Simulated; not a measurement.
Elements on the sites of an ideal rock salt lattice, at a guessed lattice constant:

```xyz
16
Lattice="-4.6640 4.6640 0.0000 -4.6640 0.0000 4.6640 0.0000 4.6640 4.6640" Properties=species:S:1:pos:R:3 pbc="T T T"
N    -6.9960    6.9960    6.9960
N    -4.6640    4.6640    6.9960
N    -4.6640    6.9960    4.6640
N    -6.9960    4.6640    4.6640
N    -2.3320    4.6640    4.6640
N    -4.6640    2.3320    4.6640
N    -4.6640    4.6640    2.3320
N    -2.3320    2.3320    2.3320
Sc   -2.3320    2.3320    0.0000
Hf    0.0000    0.0000    0.0000
Hf   -2.3320    0.0000    2.3320
Hf    0.0000    2.3320    2.3320
Hf   -4.6640    2.3320    2.3320
Hf   -2.3320    4.6640    2.3320
Hf   -2.3320    2.3320    4.6640
Hf   -4.6640    4.6640    4.6640
```

Cell and atoms were relaxed without symmetry on coarser meshes and computed once more. All numbers below come from an electronic-structure code, DFT PBE, scalar-relativistic, plane waves, PAW.

Settings: cutoff 420 eV, Γ-centred mesh 5×5×5 on the computed 16-atom cell, Gaussian smearing of 0.10 eV; no spin polarisation.

The relaxation ran on 3×3×3 k points with a smearing of 0.1 eV, from sites shaken by 0.02 Å.

**Question.** What does the relaxation give?

**Answer.** A volume of 11.70 Å³/atom and no gap on the mesh. It lies 1.72 eV/atom below the elements' standard states (static lattices, no corrections for gases). The atoms leave their sites by 0.00 Å (root mean square) and 0.00 Å at most, and the cell stretches by up to 0.0 % at fixed volume.

```
N Sc Hf
1.0
    -4.54021    4.54024   -0.00016
    -4.54023   -0.00017    4.54024
     0.00024    4.54032    4.54031
N Sc Hf
8 1 7
Direct
  0.74985 0.75041 0.75152
  0.24971 0.75056 0.75166
  0.74985 0.25069 0.75152
  0.74984 0.75041 0.25181
  0.24955 0.25070 0.75152
  0.24956 0.75040 0.25181
  0.74971 0.25056 0.25166
  0.24956 0.25070 0.25180
  0.49971 0.00055 0.00165
  0.99970 0.00056 0.00167
  0.99970 0.50056 0.00166
  0.99971 0.00055 0.50166
  0.49971 0.50055 0.00167
  0.49970 0.00056 0.50167
  0.99971 0.50056 0.50165
  0.49970 0.50055 0.50168
```

Spin-orbit coupling is left out, which matters for the bands of heavy elements. Spin polarisation was left out, and a magnetic state may lie lower.

Cost: 2 runs of about 6.2 core-minutes in all (earlier runs that led there not counted), on Intel Xeon 6975P-C (Granite Rapids) (shared hosts).